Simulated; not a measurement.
# ZrH: from a guess to a relaxed structure, part 2 of 2

Where does this trial cell of ZrH go when cell and atoms are let free?

DFT PBE, scalar-relativistic, plane waves, PAW.

**5. Full relaxation**

The end of the coarse run is made exact in the group found at a tolerance of 0.06 Å and reduced to its primitive cell.

File input.yaml:

```yaml
crystal:
  lattice:
    - [2.9436441907, 0.0, 0.0]
    - [0.0, 2.9436441907, 0.0]
    - [0.0, 0.0, 2.9436441907]
  atoms:
    - { symbol: Zr, position: [0.0, 0.0, 0.0] }
    - { symbol: H, position: [0.5, 0.5, 0.5] }
basis:
  ecutwfc: 420
kpoints:
  mp_grid: { grid: [18, 18, 18] }
hamiltonian:
  xc: pbe
scf:
  occupations: { method: gaussian, width: 0.1 }
output:
  forces: true
  stress: true
  eigenvalues: true
  write_density: true
  write_potential: true
  elf: true
  volumetric_format: npy
relax:
  adjacent_minimum: "off"
  f_tol: 0.01
  max_steps: 80
  cell: { stress_tol: 0.05 }
```

Run with:

```sh
$ dft run input.yaml --threads 1 --pin off --max-ram 2560MiB --backend cpu --events-out ev --progress --plain --runs-dir out
```

What it wrote:

```text
Warning: RAYON_NUM_THREADS=1 ignored (pool sized by the plan → 1); use --threads N
Engine: dft, aarch64-unknown-linux-gnu
Pseudopotentials: kind: paw
Pseudopotential: Zr, paw, valence charge 12, recommended cutoff 420 eV (normal), Zr.paw
Pseudopotential: H, paw, valence charge 1, recommended cutoff 420 eV (normal), H.paw
Functional definition: PBE
  parameter kappa = 0.804
  parameter beta = 0.06672455060314922
  exchange = pbe_x(kappa = kappa, mu = beta*pi^2/3)
  correlation = pbe_c(beta = beta)
Crystal: 2 atoms, lattice volume = 25.507 Å³
Basis set: ecut = 420 eV, 485 PW (Γ), exchange–correlation on 40×40×40 points (8 copies of the dense FFT grid, shifted against one another)
Bands: 11, of which v1, the nominal top of the filled ones, is band 7 counted from 1 (6 counted from 0)
Symmetry: 48 space group operations
Space group: Pm-3m (ITA 221), of the structure as read, at distance tolerance 2.9e-5 Å
k-points: 220 of 5832
Non-local potential: Zr, projectors of the file, l = 0: 3, l = 1: 2, l = 2: 2, l = 3: 2
Non-local potential: H, projectors of the file, l = 0: 2, l = 1: 1
PAW form: soft (Blöchl's): semilocal exchange-correlation on the pseudo side does not see the compensation charge
PAW one-centre angular grid: Zr, 590 points (default); XC on 64 Gauss nodes
PAW one-centre angular grid: H, 110 points (default); XC on 64 Gauss nodes
Initial density: superposition of atomic densities (neutral atoms: chi_scale 0, normalization atom), corrected by the library's trained network
Initial wavefunctions: pseudopotential atomic-orbital guess
Functional: x = pbe(κ = 0.804, μ = 0.2195149727645171), c = pbe(β = 0.06672455060314922)
SCF iter   1: F=—  HF=-4199.224727 eV  |F-HF|=—  |Δ(HF+E_count)|=         —  Δρ=2.85e-3  dr2=1.74e-3  ethr=1.77e-3  ⟨swp⟩=5.0  Hψ=12915  notcnv=0
preconditioner: auto → none  [metal: Δε(μ)=0.023 eV  Ē_g=6.373 eV  σ=0.100 eV  W_gap=0.13  n_scr=6 (ndim 8)  ℏωp=16.4 eV  f_vac=0.000  D(μ)=0.97/eV (n_scr^D=6)  sad-step TF]
SCF iter   2: F=—  HF=-4199.224552 eV  |F-HF|=—  |Δ(HF+E_count)|=   1.75e-4  Δρ=1.34e-3  dr2=2.86e-4  ethr=1.34e-5  ⟨swp⟩=1.3  Hψ=4307  notcnv=0
SCF iter   3: F=—  HF=-4199.224716 eV  |F-HF|=—  |Δ(HF+E_count)|=   1.64e-4  Δρ=3.10e-4  dr2=2.46e-5  ethr=2.20e-6  ⟨swp⟩=2.0  Hψ=2768  notcnv=0
SCF iter   4: F=—  HF=-4199.224746 eV  |F-HF|=—  |Δ(HF+E_count)|=   2.98e-5  Δρ=4.49e-5  dr2=4.27e-7  ethr=1.89e-7  ⟨swp⟩=2.0  Hψ=2747  notcnv=0
iter 5 did not close the SCF: its close was put off for the readings that it lacked (scf_convergence_deferred on its scf_iter line)
SCF iter   5: F=-4199.224746 eV  HF=-4199.224746 eV  |F-HF|=2.63e-8  |Δ(HF+E_count)|=   8.65e-8  Δρ=1.05e-5  dr2=3.52e-8  ethr=3.29e-9  ⟨swp⟩=2.0  Hψ=2847  notcnv=0
SCF iter   6: F=-4199.224746 eV  HF=-4199.224746 eV  |F-HF|=3.88e-9  |Δ(HF+E_count)|=   1.03e-8  Δρ=4.42e-6  dr2=5.61e-9  ethr=2.71e-10  ⟨swp⟩=5.7  Hψ=11400  notcnv=0
SCF 1 converged in 6 iterations: F = -4199.224746 eV  dr2 = 5.61e-9
relax step   1: F+E_penalty+E_count = -4199.22474585 eV  Δ(F+E_penalty+E_count) = +0.000e0 eV  max|allowed force component| = 3.944e-31 eV/Å  Δτ_max = 0.0000 Å  P = -2.365 GPa  Ω = 25.507 Å³  (6 SCF iters, dr2 threshold 1.00e-7 eV, accepted)
Crystal: 2 atoms, lattice volume = 24.062 Å³
Basis set: ecut = 420 eV, 461 PW (Γ), exchange–correlation on 40×40×40 points (8 copies of the dense FFT grid, shifted against one another)
Initial density: handed on by an earlier stage of this run
Initial wavefunctions: those handed on with the density
iter 1 solved again at ethr=7.12e-6 eV; its pass at ethr=3.10e-3 eV (dr2=9.26e-4 eV) is discarded
SCF iter   1: F=—  HF=-4199.221304 eV  |F-HF|=—  |Δ(HF+E_count)|=         —  Δρ=2.48e-3  dr2=8.17e-4  ethr=7.12e-6  ⟨swp⟩=1.0  Hψ=16289  notcnv=0
preconditioner: auto → none  [metal: Δε(μ)=0.018 eV  Ē_g=6.743 eV  σ=0.100 eV  W_gap=0.10  n_scr=6 (ndim 8)  ℏωp=16.9 eV  f_vac=0.000  D(μ)=0.97/eV (n_scr^D=6)]
SCF iter   2: F=—  HF=-4199.221231 eV  |F-HF|=—  |Δ(HF+E_count)|=   7.35e-5  Δρ=9.88e-4  dr2=1.28e-4  ethr=6.28e-6  ⟨swp⟩=2.3  Hψ=3578  notcnv=0
SCF iter   3: F=—  HF=-4199.221259 eV  |F-HF|=—  |Δ(HF+E_count)|=   2.87e-5  Δρ=3.49e-4  dr2=1.51e-5  ethr=9.87e-7  ⟨swp⟩=1.0  Hψ=2420  notcnv=0
SCF iter   4: F=-4199.221261 eV  HF=-4199.221261 eV  |F-HF|=5.16e-9  |Δ(HF+E_count)|=   1.46e-6  Δρ=2.63e-5  dr2=4.85e-8  ethr=1.54e-9  ⟨swp⟩=6.3  Hψ=14148  notcnv=0
SCF 2 converged in 4 iterations: F = -4199.221261 eV  dr2 = 4.85e-8
relax step   2: F+E_penalty+E_count = -4199.22126092 eV  Δ(F+E_penalty+E_count) = +3.485e-3 eV  max|allowed force component| = 6.985e-32 eV/Å  Δτ_max = 0.0000 Å  P = +3.567 GPa  Ω = 24.062 Å³  energy of the carried Pulay correction = +7.250e-4 eV  (4 SCF iters, dr2 threshold 2.00e-7 eV, rejected (line search))
Crystal: 2 atoms, lattice volume = 24.910 Å³
iter 1 solved again at ethr=2.44e-6 eV; its pass at ethr=3.10e-3 eV (dr2=3.17e-4 eV) is discarded
SCF iter   1: F=—  HF=-4199.229734 eV  |F-HF|=—  |Δ(HF+E_count)|=         —  Δρ=1.52e-3  dr2=3.32e-4  ethr=2.44e-6  ⟨swp⟩=1.7  Hψ=16878  notcnv=0
preconditioner: auto → none  [metal: Δε(μ)=0.011 eV  Ē_g=6.522 eV  σ=0.100 eV  W_gap=0.06  n_scr=6 (ndim 8)  ℏωp=16.6 eV  f_vac=0.000  D(μ)=0.97/eV (n_scr^D=6)]
SCF iter   2: F=—  HF=-4199.229698 eV  |F-HF|=—  |Δ(HF+E_count)|=   3.66e-5  Δρ=5.87e-4  dr2=4.95e-5  ethr=2.44e-6  ⟨swp⟩=2.9  Hψ=3764  notcnv=0
SCF iter   3: F=—  HF=-4199.229724 eV  |F-HF|=—  |Δ(HF+E_count)|=   2.67e-5  Δρ=2.23e-4  dr2=6.37e-6  ethr=3.80e-7  ⟨swp⟩=1.0  Hψ=2420  notcnv=0
SCF iter   4: F=—  HF=-4199.229726 eV  |F-HF|=—  |Δ(HF+E_count)|=   1.43e-6  Δρ=1.46e-5  dr2=1.68e-8  ethr=4.90e-8  ⟨swp⟩=2.1  Hψ=3151  notcnv=0
SCF iter   5: F=—  HF=-4199.229726 eV  |F-HF|=—  |Δ(HF+E_count)|=   2.28e-7  Δρ=3.05e-6  dr2=5.51e-10  ethr=1.29e-10  ⟨swp⟩=2.3  Hψ=3658  notcnv=0
SCF iter   6: F=-4199.229726 eV  HF=-4199.229726 eV  |F-HF|=2.73e-12  |Δ(HF+E_count)|=  2.74e-10  Δρ=1.06e-7  dr2=1.04e-12  ethr=1.00e-12  ⟨swp⟩=5.7  Hψ=9367  notcnv=0
SCF 3 converged in 6 iterations: F = -4199.229726 eV  dr2 = 1.04e-12
relax step   3: F+E_penalty+E_count = -4199.22972557 eV  Δ(F+E_penalty+E_count) = -4.980e-3 eV  max|allowed force component| = 2.671e-32 eV/Å  Δτ_max = 0.0000 Å  P = -0.110 GPa  Ω = 24.910 Å³  energy of the carried Pulay correction = +2.942e-4 eV  (6 SCF iters, accepted)
Crystal: 2 atoms, lattice volume = 24.882 Å³
iter 1 solved again at ethr=2.64e-9 eV; its pass at ethr=3.10e-3 eV (dr2=3.43e-7 eV) is discarded
SCF iter   1: F=—  HF=-4199.229731 eV  |F-HF|=—  |Δ(HF+E_count)|=         —  Δρ=4.84e-5  dr2=3.25e-7  ethr=2.64e-9  ⟨swp⟩=2.0  Hψ=15728  notcnv=0
preconditioner: auto → none  [metal: Δε(μ)=0.011 eV  Ē_g=6.533 eV  σ=0.100 eV  W_gap=0.06  n_scr=6 (ndim 8)  ℏωp=16.6 eV  f_vac=0.000  D(μ)=0.97/eV (n_scr^D=6)]
SCF iter   2: F=—  HF=-4199.229749 eV  |F-HF|=—  |Δ(HF+E_count)|=   1.86e-5  Δρ=1.90e-5  dr2=5.07e-8  ethr=2.50e-9  ⟨swp⟩=2.7  Hψ=3837  notcnv=0
SCF iter   3: F=-4199.229749 eV  HF=-4199.229749 eV  |F-HF|=3.18e-10  |Δ(HF+E_count)|=   9.44e-9  Δρ=6.93e-6  dr2=6.27e-9  ethr=2.33e-10  ⟨swp⟩=6.7  Hψ=9980  notcnv=0
SCF 4 converged in 3 iterations: F = -4199.229749 eV  dr2 = 6.27e-9
relax step   4: F+E_penalty+E_count = -4199.22974916 eV  Δ(F+E_penalty+E_count) = -2.359e-5 eV  max|allowed force component| = 1.808e-31 eV/Å  Δτ_max = 0.0000 Å  P = +0.004 GPa  Ω = 24.882 Å³  energy of the carried Pulay correction = +3.084e-4 eV  (3 SCF iters, dr2 threshold 3.03e-8 eV, accepted)
Initial wavefunctions: pseudopotential atomic-orbital guess (no wavefunctions were taken with the density)
iter 1 solved again at ethr=3.13e-7 eV; its pass at ethr=3.10e-3 eV (dr2=4.07e-5 eV) is discarded
SCF iter   1: F=—  HF=-4199.229437 eV  |F-HF|=—  |Δ(HF+E_count)|=         —  Δρ=4.68e-5  dr2=5.71e-8  ethr=3.13e-7  ⟨swp⟩=2.7  Hψ=19428  notcnv=0
SCF iter   2: F=—  HF=-4199.229456 eV  |F-HF|=—  |Δ(HF+E_count)|=   1.91e-5  Δρ=2.37e-5  dr2=1.41e-8  ethr=4.39e-10  ⟨swp⟩=2.4  Hψ=3842  notcnv=0
SCF iter   3: F=—  HF=-4199.229456 eV  |F-HF|=—  |Δ(HF+E_count)|=   9.30e-8  Δρ=2.50e-6  dr2=1.50e-9  ethr=1.08e-10  ⟨swp⟩=2.0  Hψ=3015  notcnv=0
SCF iter   4: F=—  HF=-4199.229456 eV  |F-HF|=—  |Δ(HF+E_count)|=  5.28e-11  Δρ=5.89e-7  dr2=3.51e-11  ethr=1.15e-11  ⟨swp⟩=2.6  Hψ=3485  notcnv=0
SCF iter   5: F=-4199.229456 eV  HF=-4199.229456 eV  |F-HF|=0.00e0  |Δ(HF+E_count)|=  1.55e-11  Δρ=1.70e-7  dr2=2.67e-12  ethr=1.00e-12  ⟨swp⟩=5.0  Hψ=8135  notcnv=0
SCF 5 converged in 5 iterations: F = -4199.229456 eV  dr2 = 2.67e-12
relax step   5: F+E_penalty+E_count = -4199.22945618 eV  Δ(F+E_penalty+E_count) = +2.930e-4 eV  max|allowed force component| = 9.039e-32 eV/Å  Δτ_max = 0.0000 Å  P = -0.003 GPa  Ω = 24.882 Å³  stress off target by 2.65e-3 GPa  SCF on the basis re-selected at this cell (its energy is not comparable with the rows above)  (5 SCF iters)
basis re-selected at this cell: Δ(F+E_penalty+E_count) = +2.930e-4 eV, ΔP = -0.006 GPa vs the last step (what re-selecting the basis moved, of the pressure what is left beyond the Pulay correction that the steps carried, after the strain that the cell walked since its last selection, with what the two solves' SCF thresholds leave and, on support functions, any second-order correction that the steps lacked; it is no measure of the basis error at this ecutwfc). This SCF's stress stands 2.65e-3 GPa from its target on what of the cell is left free (relax.cell.stress_tol is 5.00e-2 GPa) and its largest allowed force component is 9.04e-32 eV/Å (relax.f_tol is 1.00e-2 eV/Å): within both
SCF converged after 5 iterations
Free energy (F): -4199.229456 eV
Harris-Foulkes:  -4199.229456 eV  (|F-HF|=0.00e0)
Internal energy: -4199.224582 eV  (E = F + TS)
E sigma→0 (E₀):  -4199.227019 eV
Entropy (-TS):   -0.004874 eV (-2.437 meV/atom)
Fermi energy:    13.662018 eV
--- Per-component energies (eV) ---
  E_band       = -92.985901
  E_kinetic    = 347.615170
  E_local      = -644.858039  (includes V_loc(G=0)·N_el)
  E_nonlocal   = 83.153364
  E_hartree    = 202.887915
  E_xc         = -170.916946
  E_vxc        = -203.050479  (∫ρ·V_xc dr)
  E_paw        = -2955.028292  (= ΣΔE_a)
  E_vpaw       = -81.620823  (= ΣTr[D̂ρ^β])
  E_aug_tail   = -0.000953  (compensation charges beyond the density's cutoff)
  E_ewald      = -1062.076800
  E_smearing   = -0.004874  (= −TS)
  E_closure    = 0.000000  (closes the sum)
  Σ components = -4199.229456   (vs F -4199.229456, Δ=0.00e0)
--- Forces (eV/Å), atoms counted from 1 ---
  atom   1  Zr    -0.00000000     0.00000000    -0.00000000
  atom   2  H      0.00000000     0.00000000     0.00000000
  max |Σ_I F_I| component: 1.48e-31 eV/Å
--- Stress (GPa, compression-positive) ---
       -0.002653       0.000000       0.000000
        0.000000      -0.002653       0.000000
        0.000000       0.000000      -0.002653
  P = ⅓ Tr σ = -0.0027 GPa (-0.027 kbar)
--- Band table (eV; the first three rows and the last of 220) ---
  k-point 0: bands = ["-34.9887", "-12.4518", "-12.4518", "-12.4518", "5.4137", "11.7896", "11.7896", "19.0276", "19.0276", "19.0276", "21.6444"]
  k-point 1: bands = ["-34.9845", "-12.4920", "-12.4485", "-12.4485", "5.4827", "11.8131", "11.8650", "18.8605", "18.8605", "19.0376", "21.2959"]
  k-point 2: bands = ["-34.9723", "-12.6062", "-12.4387", "-12.4387", "5.6844", "11.8819", "12.0713", "18.4321", "18.4321", "19.0666", "20.5578"]
  k-point 219: bands = ["-34.5788", "-13.3058", "-13.3058", "-13.3058", "11.1686", "11.4950", "11.4950", "11.4950", "21.2692", "21.2692", "23.6731"]
--- Relaxed structure (4 steps of the walk, 3 accepted, 1 SCFs on fresh bases) ---
  F+E_penalty+E_count = -4199.22945618 eV   max|allowed force component| = 9.039e-32 eV/Å   (the final SCF, on the basis selected at the relaxed cell)
  cell:  # Å, volume = 24.8820 Å³
    - [2.919409184816324, -1.2839532962581572e-34, -2.5679065925163143e-34]
    - [3.851859888774472e-34, 2.919409184816324, 0.0]
    - [-2.5679065925163143e-34, 0.0, 2.919409184816324]
  atoms:
    - { symbol: Zr, position: [7.748080513549797e-50, 5.04835870960979e-49, 4.455146295291134e-49] }
    - { symbol: H, position: [0.5, 0.5, 0.5] }
```

Run time: 14 s. Hardware: 1 thread of Arm Neoverse V2, shared host; peak memory 0.35 GiB.

The steps of the relaxation:

```csv
step,energy from step 1 (eV/cell),largest force component (eV/Å),pressure (GPa),volume (Å³)
1,0.0000,0.0000,-2.37,25.51
2,0.0035,0.0000,3.57,24.06
3,-0.0050,0.0000,-0.11,24.91
4,-0.0050,0.0000,0.00,24.88
5,-0.0047,0.0000,0.00,24.88
```

Step 1 is the start. Step 5 repeats the geometry before it on a plane-wave basis chosen anew for that cell, so its energy need not be comparable with the rows above. Step 2 was tried and not accepted.

|  | before | after | change |
| --- | --- | --- | --- |
| a (Å) | 2.944 | 2.919 | -0.8 % |
| b (Å) | 2.944 | 2.919 | -0.8 % |
| c (Å) | 2.944 | 2.919 | -0.8 % |
| volume (Å³/atom) | 12.75 | 12.44 | -2.4 % |
| shortest distance (Å) | 2.549 | 2.528 | -0.8 % |
| space group (0.01 Å) | Pm-3m | Pm-3m | same |

Forces and stress were held to the start's 48 operations: a distortion of lower symmetry was not tested.

Density in a lattice plane of the grid's cell (edges 2.92 and 2.92 Å, at 0.000 of the third edge), which holds Zr.

Ten even steps from ' ' (0.14 e/Å³) to '@' (4.08 e/Å³):
```
##%%@@@@%%##==--..              ..--==##%%@@@@%%
@@@@@@@@##++--::..              ..::--++##@@@@@@
@@@@%%##**==::..                  ..::==**##%%@@
%%##**++==::....                  ....::==++**##
++====--::....                      ....::--====
::::::....                              ....::::
......                                      ....
                                                
                                                
                                                
                                                
                                                
......                                      ....
::::::....                              ....::::
++====--::....                      ....::--====
%%##**++==::....                  ....::==++**##
@@@@%%##**==::..                  ..::==**##%%@@
@@@@@@@@##++--::..              ..::--++##@@@@@@
##%%@@@@%%##==--..              ..--==##%%@@@@%%
**##%%@@@@##++--....          ....--++##@@@@%%##
```
Columns run along the first of these edges and rows up along the second, over one cell in 24 and 20 even steps from the bottom left corner. Atoms in the plane (fractional): Zr at (0.00, 0.00).

ELF in the same plane.

Ten even steps from '0' (0.00) to '9' (0.83):
```
135799986433433468999753
457899875433333457899875
888998753333333335789988
999987532223332223578999
998865321223332212356889
877643211223332211234677
655432112233333221123455
433322222334443322222333
443333233344444333233334
443333333344444333333334
443333233344444333233334
433322222334443322222333
655432112233333221123455
877643211223332211234677
998865321223332212356889
999987532223332223578999
888998753333333335789988
457899875433333457899875
135799986433433468999753
013789986544444568998731
```
Columns run along the first of these edges and rows up along the second, over one cell in 24 and 20 even steps from the bottom left corner. Atoms in the plane (fractional): Zr at (0.00, 0.00).

Both are smooth fields of the valence electrons: close to the nuclei they are not physical.

The highest ELF values outside the cores: 0.99 at H.

**6. Outcome**

The summary covers parts 1 to 2. Changes of volume or cell count from the first structure of part 1.

```
                                                              quantity                                                                      value
                                symmetry at the end (tolerance 0.05 Å)                                                space group Pm-3m (No. 221)
                                                     conventional cell  a = 2.919 Å, b = 2.919 Å, c = 2.919 Å, α = 90.00°, β = 90.00°, γ = 90.00°
                                                                volume                                                              12.44 Å³/atom
energy over the elements (uncorrected; H, N, O, F and Cl as molecules)                                                              +0.24 eV/atom
                                                       gap on the mesh                                                               none (metal)
```

What this shows: The space group Pm-3m (No. 221) is kept, and the volume per atom shrinks by 10.4 % from the first guess. With a positive formation energy it can't be a ground state. No finished test with a distortion of lower symmetry is shown, so the end may be a saddle point. Other magnetic orders were not searched.
